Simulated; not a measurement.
Theory: DFT PBE, scalar-relativistic, plane waves, PAW. All cells share a 420 eV cutoff and Γ-centred k meshes spaced about 0.3 Å⁻¹ or finer (0.25 for metals, 2π included). No spin polarisation.

All energies are static (0 K, no zero-point motion).

Compare these two cells of HfMg2O4, each relaxed at this level.

A.

Space group Imma (No. 74). a = 6.102 Å, b = 6.314 Å, c = 8.750 Å, α = 90.00°, β = 90.00°, γ = 90.00°
```
atom  site  symmetry       x       y       z
  Mg    4e       mm2  0.5000  0.2500  0.3645
  Mg    4d     .2/m. 0.2500  0.7500  0.2500
  Hf    4b     2/m.. 0.0000  0.0000  0.5000
   O    8i       .m. 0.2310  0.2500  0.5030
   O    8h       m.. 0.5000  0.9827  0.2367
```

B.

Space group Fd-3m:1 (No. 227). a = 8.689 Å, b = 8.689 Å, c = 8.689 Å, α = 90.00°, β = 90.00°, γ = 90.00°
```tsv
atom	site	symmetry	x	y	z
Mg	16d	.-3m	0.1250	0.8750	0.3750
Hf	8a	-43m	0.5000	0.0000	0.5000
O	32e	.3m	0.1314	0.8686	0.1314
```

Question: Which arrangement of the elements on these sites is preferred, and by what margin?

Answer: A is lower, by 11 meV/atom. The two share one framework of sites and differ in which element sits where. A has space group Imma (No. 74), 12.0 Å³/atom and a gap of 4.27 eV on its mesh; B has the spinel type, space group Fd-3m (No. 227), 11.7 Å³/atom and a gap of 4.37 eV. Counting O atoms around Hf and Mg (those within 1.25 times the shortest such distance or 1.15 times the sum of covalent radii; a slash parts the counts of unlike sites), A has Hf 6, Mg 4/6 and B has Hf 4, Mg 6. Both come from trial cells of a structure search.

Spin–orbit coupling, which can matter for Hf, is left out. Kohn–Sham gaps at this level usually fall short of measured ones. With atoms moved at random, A and B came back.

Wall-clock times, where recorded: PBE cell relaxation (2 runs, 14 atoms), 75 s to 5.2 min each on one thread; PBE phonon run, 37 min on 3 threads. They ran on Intel Xeon at 2.7 GHz. Launch command of the longest: `dft run input.yaml --threads 3 --pin off --max-ram 7680MiB --backend cpu --events-out ev --progress --plain --runs-dir out`. Each time covers all that its run computed. The hosts were shared, and the program was a development build.
